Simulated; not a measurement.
A run on Al₂BP₃ as one 6-atom ordering (Imm2) on the zincblende lattice left the output below. The geometry is the r2SCAN minimum.

Structure:
```
CELL_PARAMETERS angstrom
-1.80383 5.48555 2.62904
1.80383 -5.48555 2.62904
1.80383 5.48555 -2.62904
ATOMIC_POSITIONS crystal
B 0.00633 0.00633 0.00000
P 0.79807 0.29807 0.50000
Al 0.66422 0.00147 0.66275
P 0.37047 0.22133 0.14915
Al 0.33872 0.00147 0.33725
P 0.07218 0.22133 0.85085
```

Output, abridged:
```
scf.n_extra_bands = 5 over 12 filled bands (N_el = 24.0): the run solves 17 bands
Pseudopotential: B, paw, valence charge 3, recommended cutoff 420 eV
Pseudopotential: P, paw, valence charge 5, recommended cutoff 420 eV
Pseudopotential: Al, paw, valence charge 3, recommended cutoff 420 eV
Crystal: 6 atoms, lattice volume = 104.057 Å³
Basis set: ecut = 420 eV, 2041 PW (Γ), FFT grids on a1+a2, a2+a3, a3
Bands: 17, of which v1, the nominal top of the filled ones, is band 12 counted from 1 (11 counted from 0)
Symmetry: 4 space group operations
Space group: Imm2 (ITA 44)
k-points: 95 of 512 (time reversal used)
preconditioner: auto → Resta (q_TF=auto, 2.137 Å⁻¹)  ε∞=5.3  [insulator: Δε(μ)=0.904 eV  σ=0.020 eV  ℏωp=17.8 eV]
SCF 1 converged in 6 iterations: F = -3500.357518 eV  dr2 = 3.98e-8
NSCF: frozen V_eff on 114 k-points
Free energy (F): -3500.357518 eV
Fermi energy:    7.027902 eV
--- Forces (eV/Å), atoms counted from 1 ---
  atom   1  B       0.00000      0.00000    -0.05033
  atom   2  P       0.00000      0.00000      0.16646
  atom   3  Al      0.00000      0.00543      0.02660
  atom   4  P       0.00000    -0.08996    -0.08469
  atom   5  Al      0.00000    -0.00543      0.02660
  atom   6  P       0.00000      0.08996    -0.08469
--- Stress (GPa, compression-positive) ---
        1.051150       0.000000       0.000000
        0.000000       1.223447       0.000000
        0.000000       0.000000       1.286418
  P = ⅓ Tr σ = 1.1870 GPa (11.870 kbar)
--- Band table (eV; the first three rows and the last of 95) ---
  k-point 0: bands = […, 1.8814, 3.4154, 5.2117, 6.0655, 6.1828, 6.5685, 8.1122, 9.4419, 9.7370, 9.8321, …]
  k-point 1: bands = […, 2.1095, 2.8009, 4.4830, 5.5381, 5.8356, 5.9462, 9.0540, 9.7447, 9.9069, 10.4193, …]
  k-point 2: bands = […, 2.1554, 2.5908, 3.6624, 3.9579, 4.8873, 5.5395, 9.3956, 9.4761, 10.4336, 10.7269, …]
  k-point 94: bands = […, 3.1946, 3.3118, 4.3189, 4.5163, 5.9573, 6.3041, 7.4880, 8.1057, 10.0000, 10.2661, …]
```

Question: Write the input file that gave this output, leaving the band path aside.

Answer:
```yaml
crystal:
  # lattice and atoms as above
kpoints:
  mp_grid: { grid: [8, 8, 8] }
hamiltonian:
  xc: pbe
scf:
  occupations: { method: fermi_dirac, width: 0.02 }
  n_extra_bands: 5
output:
  forces: true
  stress: true
  eigenvalues: true
```
The compression on the r2SCAN cell fits PBE, which tends to larger cells. A single point prints forces and stress when the output block asks for them. The lines shown narrow the functional down without fixing it; this is the one that was run. Not every key shows in the log; this is the file that was used, less any keys that only write grids.

Command: `dft run input.yaml --threads 4 --pin off --max-ram 6451MiB --backend cpu --events-out ev --progress --plain --runs-dir out`. It took 8.7 s on 4 threads of Arm Neoverse V1 (shared host); peak host memory 0.45 GiB.

Computed, not measured; no magnetism was allowed, and whether the structure is a known phase isn't checked.
